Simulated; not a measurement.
ZnCdS2, ordered on the wurtzite lattice (P3m1) with 4 atoms a cell, relaxed with r2SCAN. It is trigonal, P3m1 (No. 156); a = 3.965 Å, c = 6.575 Å in the conventional setting, 22.38 Å³ an atom. Zn has 4 S at 2.33–2.40 Å; Cd has 4 S at 2.50–2.53 Å; S has 1 Zn at 2.33 Å and 3 Cd at 2.50 Å; S has 3 Zn at 2.40 Å and 1 Cd at 2.53 Å.

The questions ask for values computed with an electronic-structure code on this geometry. The calculation is spin-unpolarised, and the structure need not be a phase that has been made.

Given (12×12×4 mesh): PBE gives a direct gap of 1.39 eV at Γ.

Task: How does the gap change from PBE to r2SCAN (12×12×4)?

Result: r2SCAN gives a direct gap of 1.88 eV at Γ. The gap differs by +0.49 eV from PBE's.

Task: What does HSE06 give for the gap (6×6×4 mesh)?

Result: The HSE06 gap is direct at Γ: 2.49 eV. The gap differs by +1.10 eV from PBE's.

Task: How does the gap change from PBE to PBE0 (6×6×4)?

Result: The PBE0 gap is direct at Γ: 3.14 eV. The gap differs by +1.75 eV from PBE's.

Task: What does G0W0@PBE with 267 empty bands, a screening cutoff of 120 eV and a 6×6×2 mesh give?

Result: 2.32 eV (the shift on the mesh added to PBE's least gap). G0W0 moves the gap on the mesh from 1.39 eV (PBE) to 2.32 eV (direct at Γ). Renormalisation factors Z lie between 0.74 and 0.80. The G0W0 figures hold for the stated bands, cutoff and mesh and aren't extrapolated.

The runs are scalar-relativistic, without spin-orbit coupling.

The meshes of the hybrids are coarse, so their gaps aren't converged to the digits shown.

With a shallow d shell on the cation, G0W0 converges slowly in bands and cutoff, so these values are in doubt.

Run times: 7 timed runs behind this (inputs of 4 atoms) took 6.4 s to 1.9 min of wall time each (median 28 s), on 2 threads of Intel Xeon 6975P-C (Granite Rapids). For example: PBE band structure, 6.4 s; r2SCAN single point, 10 s; r2SCAN relaxation, 15 s; PBE relaxation, 28 s; HSE06 single point, 1.7 min; PBE0 single point, 1.7 min. This isn't a like-for-like benchmark. The hosts were shared, and the program was a development build.
